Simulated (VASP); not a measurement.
Write the native input for VASP 6.6.1 that does the following.

| Quantity | Value |
| --- | --- |
| Task | single point |
| Functional | PBE |
| Dispersion | D3(BJ) |
| Potentials or basis | VASP PAW PBE potentials, release 64 (B, P) |
| Cutoff | 520 eV |
| k mesh | 9 × 9 × 1 |
| Occupations | gaussian, width 0.05 eV |
| Spin | no spin polarisation |
| Dipole correction | yes |
| Further INCAR settings | ALGO = Normal; EDIFF = 1e-06; NBANDS = 11 |

The structure of BP lies in POSCAR:

```
BP
1.0
    3.2063209334      0.0000000000      0.0000000000
   -1.6031604667      2.7767553810      0.0000000000
    0.0000000000      0.0000000000     17.5000000000
B P
1 1
Direct
    0.3333333333      0.6666666667      0.2571428571
    0.6666666667      0.3333333333      0.2571428571
```

The cell was built by a generator and needn't be a form met in nature.

The cell isn't the ideal one: the lower layer alone in the bilayer's cell.

One way to write it, as run:

INCAR

```
  ALGO = Normal
  DIPOL = 0.5 0.5 0.257
  EDIFF = 1E-6
  ENCUT = 520
  GGA = PE
  IDIPOL = 3
  ISIF = 2
  ISMEAR = 0
  IVDW = 12
  LASPH = True
  LCHARG = True
  LDIPOL = True
  LELF = True
  LREAL = False
  LVACPOTAV = True
  LVHAR = True
  LWAVE = False
  NBANDS = 11
  NELM = 80
  PREC = Accurate
  SIGMA = 0.05
```

KPOINTS

```
k-points
0
Gamma
  9 9 1
```

Potentials or basis: VASP PAW PBE potentials, release 64 (B, P).

Command:

```bash
$ cat potpaw_PBE.64/B/POTCAR potpaw_PBE.64/P/POTCAR > POTCAR
$ mpirun -np 1 vasp_std > vasp.out
```

Results of the run:

```yaml
Band_gap_on_the_k_mesh: 0.90 eV, direct
Dispersion_energy_per_atom: -0.129 eV
Ionisation_potential_of_the_upper_face: 5.12 eV
```

It took 27 s on 1 thread of Intel(R) Xeon(R) Platinum 8259CL CPU @ 2.50GHz (Skylake/Cascade Lake) (shared host), peak memory 0.26 GiB.
